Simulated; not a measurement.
Structures of Pb3W: which is lowest?

Plane-wave DFT with scalar-relativistic PAW potentials, cutoff 420 eV, Γ-centred meshes chosen by cell and gap, Gaussian smearing with energies taken to zero width. Every cell was relaxed (cell and atoms) in a run of its own, within the symmetry of its start. Functional: PBE.

Relaxed structures (starts from databases or built by putting these elements on another compound's sites):
A. P6_3/mmc, 8 atoms in the computed cell, a = 6.669 Å, c = 5.338 Å; sites (symmetry × multiplicity) Pb mm2 × 6, W -6m2 × 2; start: built
B. Pm-3m, 4 atoms in the computed cell, a = 5.438 Å; sites (symmetry × multiplicity) Pb 4/mm.m × 3, W m-3m × 1; start: built

Question: Rank them by energy. Could pressure change the order?

Answer:
| structure | group | E − E(lowest) (meV/atom) | V (Å³/atom) | gap on mesh (eV) |
| --- | --- | --- | --- | --- |
| B | Pm-3m | 0.0 | 40.20 | 0.00 |
| A | P6_3/mmc | 396 | 25.70 | 0.00 |

B is lowest, 396 meV/atom under A. A is denser by 14.50 Å³/atom, so pressure favours it: ΔE/ΔV, with ΔE in eV and 1 eV/Å³ = 160.2 GPa, gives about 4.4 GPa for equal enthalpy if both cells were rigid, a rough figure since the two compress differently. Other structures may lie lower than all of these, and vibrations aren't counted.

Spin-orbit coupling is left out, which matters for the bands of heavy elements. For Tl, Pb and Bi spin-orbit coupling shifts energies too.

Run times: of two timed runs behind this (PBE cell relaxation; inputs of 4 to 8 atoms), the shorter took 23 s of wall time and the longer 3.7 min, on one thread of Intel Xeon 6975P-C (Granite Rapids) or Intel Xeon Platinum 8259CL (Skylake/Cascade Lake). The hosts were shared, so the times are rough. The program was a development build.
